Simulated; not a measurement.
# Cd$_{2}$SeS (R3m) at 2 levels of theory

One geometry, relaxed with PBE; plane waves with PAW potentials, scalar-relativistic. No spin polarisation. Gaps are the least over mesh and band path; pressure is positive in compression.

```cif
data_structure
_symmetry_space_group_name_H-M 'R3m:H'
_symmetry_Int_Tables_number 160
_cell_length_a 4.2839
_cell_length_b 4.2839
_cell_length_c 21.0151
_cell_angle_alpha 90.000
_cell_angle_beta 90.000
_cell_angle_gamma 120.000
_cell_volume 334.00
loop_
_atom_site_label
_atom_site_type_symbol
_atom_site_symmetry_multiplicity
_atom_site_Wyckoff_symbol
_atom_site_fract_x
_atom_site_fract_y
_atom_site_fract_z
_atom_site_occupancy
Cd1 Cd 3 a 0.00000 0.00000 0.00337 1
Cd2 Cd 3 a 0.33333 0.66667 0.16312 1
Se1 Se 3 a 0.66667 0.33333 0.20913 1
S1 S 3 a 0.33333 0.66667 0.04105 1
```

| level | cutoff (eV) | k mesh | gap (eV) | pressure (GPa) |
| --- | --- | --- | --- | --- |
| PBE | 420 | 6×6×6 | 0.62 | 0.0 |

Task: What comes out on the same cell with r2SCAN?

Result:
| level | cutoff (eV) | k mesh | gap (eV) | pressure (GPa) |
| --- | --- | --- | --- | --- |
| r2SCAN | 500 | 6×6×6 | 1.08 | -1.5 |

The structure comes from a generated guess; another structure or a mixture of phases may lie lower.

Wall-clock times with 4 atoms in the input, where recorded: PBE cell relaxation, 20 s; PBE single point, 48 s; r2SCAN single point, 71 s. They ran on one thread of Intel Xeon 6975P-C (Granite Rapids). The times give a sense of scale, and aren't a controlled comparison. The hosts were shared, so the times are rough. The program was a development build.
